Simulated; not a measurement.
A plane-wave DFT run (scalar-relativistic PAW potentials unless the input names others): input and command.

```yaml
crystal:
  lattice:
    - [4.4208053153, 0.0, 0.0]
    - [-2.2104026577, 3.8285297083, 0.0]
    - [0.0, 0.0, 3.030455589]
  atoms:
    - { symbol: Zr, position: [0.0, 0.0, 0.0] }
    - { symbol: Os, position: [0.3333333333, 0.6666666667, 0.5] }
    - { symbol: Os, position: [0.6666666667, 0.3333333333, 0.5] }
basis:
  ecutwfc: 420
kpoints:
  mp_grid: { grid: [12, 12, 16] }
hamiltonian:
  xc: pbe
  pseudopotentials: { kind: nc }
scf:
  occupations: { method: gaussian, width: 0.1 }
  max_iter: 75
output:
  forces: true
  eigenvalues: true
  stress: true
magnetization:
  spin_polarized: true
  spin_orbit: true
```

```bash
dft run input.yaml --threads 1 --pin off --max-ram 2560MiB --backend cpu --events-out ev --progress --plain --runs-dir out
```

Task: Will this input run?

Result: The program refuses it, because of spin-orbit coupling on scalar files and without noncollinear: true (magnetization: not typed → {"spin_polarized": true, "spin_orbit": true}; hamiltonian.pseudopotentials: not typed → {"kind": "nc"}). Without those keys it is accepted.

Abridged log:
```
Error: 2 input errors — fix all and re-run
  1. inconsistent input (magnetization.spin_orbit, magnetization.noncollinear): true requires noncollinear: true — spin–orbit coupling acts on 2-spinor wavefunctions; set both flags
  2. inconsistent input (magnetization.spin_orbit, hamiltonian.pseudopotentials.kind): true requires a fully-relativistic hamiltonian.pseudopotentials.kind (nc_fr or paw_fr), or kind: all_electron without datasets and paw, which then solves Dirac's equation on LAPW. paw_fr resolves this project's PAW files (source: dft) by j as it reads them
```